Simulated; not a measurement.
**Formation energy of GdP in the rocksalt structure**

The computed numbers are results of PBE, scalar-relativistic (collinear spin) in a plane-wave PAW code at 420 eV, 10×10×10 k-mesh, Gaussian smearing of 0.05 eV. The datasets are the program's generated set soft_2.

The cell was built from a prototype; rock salt is the usual structure of such lanthanide and actinide compounds.

It takes space group Fm-3m (No. 225, cubic). The conventional cell has a = 5.733 Å, b = 5.733 Å, c = 5.733 Å, α = 90.00°, β = 90.00°, γ = 90.00°. Gd (site symmetry m-3m) is surrounded by 6 P at 2.87 Å. P (site symmetry m-3m) has 6 Gd at 2.87 Å as nearest neighbours. (Neighbours are counted to 15 % beyond the shortest distance.)

The elements were computed in their standard states with the same datasets, cutoff and functional. The compound's run is ferromagnetic, with site spin moments Gd 6.93; P -0.07 μB. Total energies depend on the potentials used, so only differences within one code and one set of settings carry meaning.

Energy of the relaxed cell (2 atoms, smearing extrapolated to zero): -10091.154 eV. Elements, in eV/atom: Gd -9332.227, P -755.674.

Question: What is the formation energy?

Answer: [-10091.154 − (1 × -9332.227 + 1 × -755.674)] / 2 = -1.63 eV/atom, or -157 kJ per mole of atoms.

The value is for 0 K, without zero-point energy. A negative value shows stability against the elements alone, not against other compounds or structures.

Bader charges against formal ones: Gd +1.63 (+3), P −1.63 (−3). The cations give up 54 % of the formal charge; Bader charges stay under formal ones because the anions' density reaches into the cations' basins, the more so the higher the formal charge and the softer the anion.

Formal charges Gd³⁺, P³⁻ leave Gd³⁺ with an open 4f⁷ shell. The run still finds no gap: within 0.1 eV of the Fermi level the projected states are 51 % Gd 5d, 45 % P 3p.

Without a U the 4f levels of Gd lie too near the Fermi level, so their share of the states there, and what hangs on it, is overstated. For elements this heavy, spin–orbit coupling would shift levels and gaps; it isn't included here. Site moments are of spin, integrated over atomic spheres.

Cost: the run behind this (2 atoms in its input, 2 SCF iterations) took 10 s (wall time) on 2 threads of Intel Xeon Platinum 8488C (Sapphire Rapids), with a peak memory of 0.49 GiB. The command was `dft run input.yaml --threads 2 --pin off --max-ram 2662MiB --backend cpu --events-out ev --progress --plain --runs-dir out`. The host was shared with other jobs. The program was a development build.
